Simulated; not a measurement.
# Step by step: VO, relaxation of cell and atoms

Method: DFT, PBE, PAW with the program's default frozen-core files, scalar-relativistic.

Command: `dft run input.yaml --threads 1 --pin off --max-ram 3072MiB --backend cpu --events-out ev --progress --plain --runs-dir out` The run took about 16 s on 1 thread of a shared machine.

```yaml
crystal:
  lattice:
    - [0.0, 2.2322827293, 2.2322827293]
    - [2.2322827293, 0.0, 2.2322827293]
    - [2.2322827293, 2.2322827293, 0.0]
  atoms:
    - { symbol: V, position: [0.0, 0.0, 0.0], spin: 1.5 }
    - { symbol: O, position: [0.5, 0.5, 0.5] }
magnetization:
  spin_polarized: true
kpoints:
  mp_grid: { grid: [13, 13, 13] }
scf:
  occupations: { method: fermi_dirac, width: 0.03 }
hamiltonian:
  xc: pbe
  pseudopotentials: { kind: paw }
output:
  forces: true
  stress: true
relax:
  f_tol: 0.005
  max_steps: 80
  cell: {}
```

Semilocal functionals without U often leave such compounds metallic or with too small a gap, and the real magnetic order may differ.

The run is spin-polarised from parallel moments and ends with 1.76 μB in the cell; other orders may lie lower.

The cell is built from the rocksalt type as a first guess.

The cutoff is 420 eV; energies and pressures of the walk include the program's estimate of the Pulay term.

Each frame lists the cell vectors (Å), then Cartesian positions (Å); symmetry keeps all forces zero. Free energies count from the first step, -3480.0742 eV.

The walk took 9 evaluations in all; steps that aren't listed are left out.

Step 1: E = 0.0 meV, P = -13.79 GPa

```
cell 0.0000 2.2323 2.2323 2.2323 0.0000 2.2323 2.2323 2.2323 0.0000
V     0.0000    0.0000    0.0000
O     2.2323    2.2323    2.2323
```

Step 2: E = -110.9 meV, P = -8.29 GPa

```
cell 0.0000 2.1830 2.1830 2.1830 0.0000 2.1830 2.1830 2.1830 0.0000
V     0.0000    0.0000    0.0000
O     2.1830    2.1830    2.1830
```

Step 3: E = -161.2 meV, P = 1.82 GPa

```
cell 0.0000 2.1164 2.1164 2.1164 0.0000 2.1164 2.1164 2.1164 0.0000
V     0.0000    0.0000    0.0000
O     2.1164    2.1164    2.1164
```

Step 4: E = -161.2 meV, P = -0.64 GPa

```
cell 0.0000 2.1278 2.1278 2.1278 0.0000 2.1278 2.1278 2.1278 0.0000
V     0.0000    0.0000    0.0000
O     2.1278    2.1278    2.1278
```

Step 6: E = -161.7 meV, P = 0.00 GPa

```
cell 0.0000 2.1249 2.1249 2.1249 0.0000 2.1249 2.1249 2.1249 0.0000
V     0.0000    0.0000    0.0000
O     2.1249    2.1249    2.1249
```

Step 7: E = -155.4 meV, P = -0.54 GPa (the cell of the step before, solved again on a basis chosen afresh, hence the jump)

Task: How does the relaxation end?

Result: It converges, with a = 4.245 Å, b = 4.245 Å, c = 4.245 Å, α = 90.00°, β = 90.00°, γ = 90.00° (conventional cell, space group Fm-3m). The last solve (on a basis chosen afresh for the final cell, so its energy is not quite comparable) gives E = -155.5 meV, P = -0.03 GPa:
```
cell 0.0000 2.1227 2.1227 2.1227 0.0000 2.1227 2.1227 2.1227 0.0000
V     0.0000    0.0000    0.0000
O     2.1227    2.1227    2.1227
```
